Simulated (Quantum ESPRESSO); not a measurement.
Crystal: CuO.

```
Cu O
1.0
     2.83633    0.00000    0.00000
    -1.41816    2.45633    0.00000
     0.00000    0.00000    2.76811
Cu O
1 1
Direct
  0.00000 0.00000 0.00000
  0.66667 0.33333 0.50000
```

Measurements of this composition are mostly on another form, of space group No. 15.

- Program: Quantum ESPRESSO 7.5
- Task: phonons
- Functional: LDA
- Potentials or basis: GBRV 1.5 LDA
- Cutoff: 762 eV
- Density cutoff: 6095 eV
- k mesh: 9 × 9 × 8
- Occupations: cold, width 0.2 eV
- Spin: no spin polarisation
- Target pressure: 80 GPa
- Form of the LDA correlation: PZ81
- Mixing beta: 0.5
- Most SCF iterations: 120
- SCF threshold: 4e-10 Ry

The cell and the atoms were relaxed first at 80 GPa, to 7.11 Å³/atom (a = 2.548 Å, b = 2.548 Å, c = 2.529 Å, α = 90.00°, β = 90.00°, γ = 120.00°), and the response was taken there.

**Question.** Which optical modes does the crystal have at the zone centre, and which show in infrared and Raman spectra?

**Answer.** The optical modes are E' + A''2. Infrared active: E' + A''2. Raman active: E'.

Optical modes at Γ, degenerate ones joined:
| cm⁻¹ | components | symmetry | active in |
| --- | --- | --- | --- |
| 220 | 2 | E' | IR and Raman |
| 602 | 1 | A''2 | IR |

Caveat: the mesh is thin for the phonons of a metal; the volume moved by over 15 % at a fixed basis, so the end points are rough; the cell is more than 3 GPa from zero pressure, which shifts response properties; an odd number of electrons without spin polarisation forces a metal; a magnetic or distorted state may lie lower; the run has no spin polarisation.

Time and hardware: the LDA phonon run behind this took 3.7 min (wall time) on one thread of Intel Xeon 6975P-C (Granite Rapids). The host was shared with other jobs, which can slow a run.
